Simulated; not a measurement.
Forms of Ga2Ge3O: one energy to predict

Method: DFT PBE, scalar-relativistic, plane waves, PAW. Settings: cutoff 420 eV, Γ-centred meshes spaced at most about 0.3 Å⁻¹, and about 0.25 Å⁻¹ or finer for metals (2π included), Gaussian smearing. No spin polarisation.

Temperature and zero-point effects are left out. Rows are sorted by volume; energies count from the lowest form computed. Coordination counts Ga or Ge atoms around O (for each partner element, those within 1.25 times its shortest distance or 1.15 times the sum of covalent radii, where it is the nearest in units of that sum or under 1.3; the shortest distance is added where it is long for a bond).

| row | form | source | atoms | coordination | V (Å³/atom) | gap on mesh (eV) | ΔE (meV/atom) |
| --- | --- | --- | --- | --- | --- | --- | --- |
| 1 | P4mm | invented | 6 | O 2 | 18.5 | 0 | 0 |
| 2 | P6/mmm | invented | 6 | O 6 from 2.9 Å | 19.3 | 0 | ? |
| 3 | P4/mmm | invented | 6 | O 4 from 2.5 Å | 20.7 | 0 | 304 |
| 4 | Cmmm | invented | 6 | O 2 | 20.8 | 0 | 146 |
| 5 | P6/mmm | invented | 6 | O 2 | 34.5 | 0 | 467 |

The cell of row 2:

```
CELL_PARAMETERS angstrom
5.07219 0.00000 0.00000
-2.53609 4.39264 0.00000
0.00000 0.00000 5.18426
ATOMIC_POSITIONS crystal
Ga 0.33333 0.66667 0.00000
Ga 0.66667 0.33333 0.00000
Ge 0.50000 0.00000 0.50000
Ge 0.50000 0.50000 0.50000
Ge 0.00000 0.50000 0.50000
O 0.00000 0.00000 0.00000
```

**Question.** How far above the lowest form does the open row lie?

**Answer.** 0.62 eV/atom, which puts it above row 5, the highest in the table. Counting Ga or Ge atoms around O, row 2 has O 6 from 2.9 Å and the lowest form (row 1) has O 2. Row 2 and the lowest form (row 1) both hold Ge–Ge nets.

An observed structure of this formula, if there is one, may be missing.

No dispersion correction is applied, so the spacing and binding between layers, chains or molecules are poorly described (P6/mmm at 34.5 Å³/atom), and this can change margins and order among such cells. Cells relaxed within their symmetry can be saddle points. Some candidate types were left out of the draw beforehand, so a known form may be missing.
